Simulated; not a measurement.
# YbMn2Ge2 (ThCr2Si2 type): a single-point run

The task is a single-point run on YbMn2Ge2 (ThCr2Si2 type). The structure is shown as the input types it.

Method: DFT PBE+U, scalar-relativistic, plane waves, PAW.

1 further run of the same task is left out (it didn't finish). Runs told in other sessions of the task aren't counted.

### 1 The structure to begin with

It takes space group I4/mmm (No. 139, tetragonal). The conventional cell has a = 3.186 Å, b = 3.186 Å, c = 8.775 Å, α = 90.00°, β = 90.00°, γ = 90.00°. Yb (site symmetry 4/mmm) has 8 Ge at 2.50 Å and 8 Mn at 2.71 Å in its first shell of neighbours. Around Mn (site symmetry -4m2) lie 4 Ge at 1.95 Å. Ge (site symmetry 4mm) is surrounded by 4 Mn at 1.95 Å and 1 Ge at 2.15 Å and 4 Yb at 2.50 Å.

Structure file:

```
Yb Mn Ge
1.0
    -1.59305    1.59305    4.38741
     1.59305   -1.59305    4.38741
     1.59305    1.59305   -4.38741
Yb Mn Ge
1 2 2
Direct
  0.00000 0.00000 0.00000
  0.75000 0.25000 0.50000
  0.25000 0.75000 0.50000
  0.37721 0.37721 0.00000
  0.62279 0.62279 0.00000
```

### 2 The run

input.yaml

```yaml
crystal:
  lattice:
    - [-1.59304698, 1.59304698, 4.38740591]
    - [1.59304698, -1.59304698, 4.38740591]
    - [1.59304698, 1.59304698, -4.38740591]
  atoms:
    - { symbol: Yb, position: [0.0, 0.0, 0.0] }
    - { symbol: Mn, position: [0.75, 0.25, 0.5], spin: 3.5 }
    - { symbol: Mn, position: [0.25, 0.75, 0.5], spin: 3.5 }
    - { symbol: Ge, position: [0.377208136, 0.377208136, 0.0] }
    - { symbol: Ge, position: [0.622791864, 0.622791864, 0.0] }
basis:
  ecutwfc: 420
  ecutrho_ratio: 4
kpoints:
  mp_grid: { grid: [8, 8, 8] }
hamiltonian:
  xc: pbe
  hubbard: { sites: [{ species: Yb, l: f, u_eff: 6.0 }] }
scf:
  occupations: { method: gaussian, width: 0.05 }
  max_iter: 100
output:
  forces: true
  stress: true
magnetization:
  spin_polarized: true
```

The run is started by

```console
> dft run input.yaml --threads 4 --pin off --max-ram 7168MiB --backend cpu --events-out ev --progress --plain --runs-dir out
```

**Question.** How will this run end, and is anything wrong with its input?

The run converged and reported no error, with warnings (filled band counts differ across k points, seeded moment not kept). It gives a pressure of 287 GPa and a largest force of 11.0 eV/Å, which is large; a structure far from rest gives such values too, whatever the setting.

The structure is squeezed far below its natural size. The shortest distance in the input is 1.95 Å, between atoms 2 (Mn) and 4 (Ge).

The cure: restore the intended size.

Time and hardware: of two timed runs behind this (inputs of 5 atoms), the shorter took 33 s of wall time and the longer 61 s, on 4 threads of Arm Neoverse V2. The hosts were shared, so the times are rough. The program was a development build.
